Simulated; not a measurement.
## B started on a Si site in α-quartz SiO2, 72 atoms, charge −1

All numbers come from an electronic-structure code (PAW, plane waves, no spin–orbit coupling) at the single k point (¼, ¼, ¼) without its symmetry partners. The atoms were relaxed with PBEsol in a fixed cell; other functionals are single points on those atoms unless said otherwise. The valence top and gap of the host come from its small cell on a dense mesh, with the band extrema sought between the mesh points, lined up by the mean potential, PBEsol gap 5.72 eV, HSE06 gap 7.67 eV. The charge correction uses an assumed dielectric constant of 4.5.

Relaxed structure:

```
CELL_PARAMETERS angstrom
9.90164 0.00000 0.00000
-4.95082 8.57507 0.00000
0.00000 0.00000 10.88588
ATOMIC_POSITIONS crystal
Si 0.23809 0.99798 0.16808
Si 0.23460 0.01146 0.65831
Si 0.23532 0.49886 0.16812
Si 0.23914 0.48813 0.65753
Si 0.74603 0.00528 0.16957
Si 0.73307 0.99979 0.66670
Si 0.72804 0.49837 0.17066
Si 0.74089 0.50348 0.66693
Si 0.01166 0.23457 0.34206
Si 0.99787 0.23799 0.83230
Si 0.99987 0.73320 0.33367
Si 0.00522 0.74593 0.83081
Si 0.48828 0.23920 0.34281
Si 0.49882 0.23519 0.83222
Si 0.50362 0.74088 0.33341
Si 0.49826 0.72804 0.82966
Si 0.26079 0.26081 0.00015
Si 0.26531 0.76238 0.99918
Si 0.26387 0.76202 0.50063
Si 0.76241 0.26536 0.00123
Si 0.76219 0.26388 0.49967
Si 0.76495 0.76499 0.00014
Si 0.76693 0.76686 0.50021
B 0.26167 0.26154 0.50020
O 0.20449 0.12570 0.10364
O 0.20788 0.14224 0.59789
O 0.20010 0.62560 0.10245
O 0.21311 0.62766 0.60362
O 0.71677 0.13817 0.10981
O 0.70104 0.13053 0.60636
O 0.70529 0.63471 0.10828
O 0.70937 0.63448 0.60621
O 0.36715 0.07553 0.27492
O 0.36831 0.07821 0.76622
O 0.37315 0.58273 0.26851
O 0.37092 0.56604 0.76701
O 0.88022 0.07463 0.27380
O 0.86158 0.07489 0.77560
O 0.86334 0.57197 0.27504
O 0.87546 0.58234 0.77092
O 0.41029 0.28818 0.44817
O 0.42207 0.29220 0.93751
O 0.42779 0.79873 0.43814
O 0.42393 0.78360 0.93824
O 0.92149 0.28652 0.44042
O 0.92427 0.30104 0.93624
O 0.92819 0.79495 0.43939
O 0.92772 0.79524 0.94102
O 0.14239 0.20778 0.40247
O 0.12552 0.20430 0.89677
O 0.13061 0.70105 0.39387
O 0.13809 0.71666 0.89062
O 0.62793 0.21326 0.39661
O 0.62553 0.20006 0.89803
O 0.63467 0.70941 0.39411
O 0.63473 0.70540 0.89196
O 0.07842 0.36833 0.23419
O 0.07547 0.36696 0.72540
O 0.07495 0.86181 0.22484
O 0.07460 0.88006 0.72653
O 0.56606 0.37102 0.23334
O 0.58272 0.37289 0.73172
O 0.58246 0.87557 0.22951
O 0.57173 0.86333 0.72526
O 0.29219 0.42215 0.06268
O 0.28825 0.41013 0.55226
O 0.30099 0.92427 0.06412
O 0.28657 0.92130 0.55998
O 0.78367 0.42400 0.06216
O 0.79895 0.42779 0.56222
O 0.79524 0.92775 0.05930
O 0.79492 0.92804 0.56113
```

Chemical potentials μ are those of reference phases of the elements at zero temperature by the same functional (the usual solids, diamond for C, grey Sn, and the molecules H2, N2, O2, F2, Cl2, Br2 and S8).

```csv
functional,E(defect) − E(host) − Σ nμ + q·E_VBM (eV),monopole (eV),alignment (eV),formation energy at E_F = VBM (eV),moment (μB),"wall time, shared host"
PBEsol,4.75,0.47,0.02,5.24,0 (no spin),14 s on NVIDIA GB300 (relaxation)
HSE06,6.15,0.47,0.03,6.65,0 (no spin),24 s on NVIDIA GB300
```

HSE06 one-electron levels near the gap (the ten most localised at most), from the host's valence top, not corrected for the charge's images:

| level (eV) | spin | filling | atoms sharing it | element of the atom with most weight |
| --- | --- | --- | --- | --- |
| -0.26 | both | 2.00 | 37.9 | spread |
| -0.24 | both | 2.00 | 30.5 | spread |
| -0.20 | both | 2.00 | 31.1 | spread |
| -0.17 | both | 2.00 | 38.5 | spread |
| -0.13 | both | 2.00 | 23.6 | spread |
| 0.13 | both | 2.00 | 8.9 | O |
| 0.64 | both | 2.00 | 5.9 | O |
| 0.65 | both | 2.00 | 5.9 | O |
| 0.85 | both | 2.00 | 5.3 | O |

All elements are taken at their own reference at once; growth conditions shift these energies, within the limits that competing phases set.

One k point and a cell of this size can leave errors of several tenths of an eV in such numbers.
